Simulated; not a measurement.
Level of theory: DFT PBE, scalar-relativistic, plane waves, PAW. All cells share a 420 eV cutoff and Γ-centred k meshes spaced about 0.3 Å⁻¹ or finer (0.25 for metals, 2π included). No spin polarisation.

These are static total energies at zero pressure.

Compare these two cells of Si3Ge2, each relaxed at this level.

A. Space group Imma (No. 74), orthorhombic, a = 3.939 Å, b = 19.715 Å, c = 5.576 Å. Si on a site of symmetry mm2 is surrounded by 2 Si at 2.38 Å and 2 Ge at 2.42 Å; around Si on a site of symmetry m lie 3 Si at 2.37–2.39 Å and 1 Ge at 2.43 Å; Ge has 2 Si at 2.42–2.43 Å and 2 Ge at 2.46 Å.

B. Space group R-3m (No. 166), trigonal, a = 3.943 Å, c = 48.328 Å. Si on its first site has 4 Si at 2.37–2.40 Å; Si on its second site is surrounded by 4 Si at 2.37–2.40 Å; Si on its third site is surrounded by 3 Si at 2.40 Å and 1 Ge at 2.42 Å; Ge on its first site has 4 Ge at 2.44–2.48 Å; around Ge on its second site lie 1 Si at 2.42 Å and 3 Ge at 2.44 Å.

Question: Which arrangement of the elements on these sites is preferred, and by what margin?

Answer: They are level within the accuracy (3 meV/atom apart, with A the lower in these runs). The two share one framework of sites and differ in which element sits where. A has Si and Ge ordered on diamond sites, space group Imma (No. 74), 21.7 Å³/atom and a gap of 0.38 eV on its mesh; B has Si and Ge ordered on diamond sites, space group R-3m (No. 166), 21.7 Å³/atom and a gap of 0.29 eV. Counting Ge atoms around Si (those within 1.25 times the shortest such distance or 1.15 times the sum of covalent radii; a plus sign parts nearer from farther groups; the shortest distance is added where it is long for a bond; a slash parts the counts of unlike sites), A has Si 1/2 and B has Si 1/3+3 from 3.9 Å/3+10 from 6.0 Å. Both come from trial cells of a structure search.

Kohn–Sham gaps at this level usually fall short of measured ones. Small gaps are read on the mesh alone, and bands can cross between its points. With atoms moved at random, A came back. B had no clear such test and can be a saddle point.

Timing: of two of the runs behind this (PBE cell relaxation; inputs of 10 atoms), the shorter took 8.7 min of wall time and the longer 13 min, on one thread of Arm Neoverse V2. Launch command: `dft run input.yaml --threads 1 --pin off --max-ram 2560MiB --backend cpu --events-out ev --progress --plain --runs-dir out`. The hosts were shared with other jobs. The program was a development build.
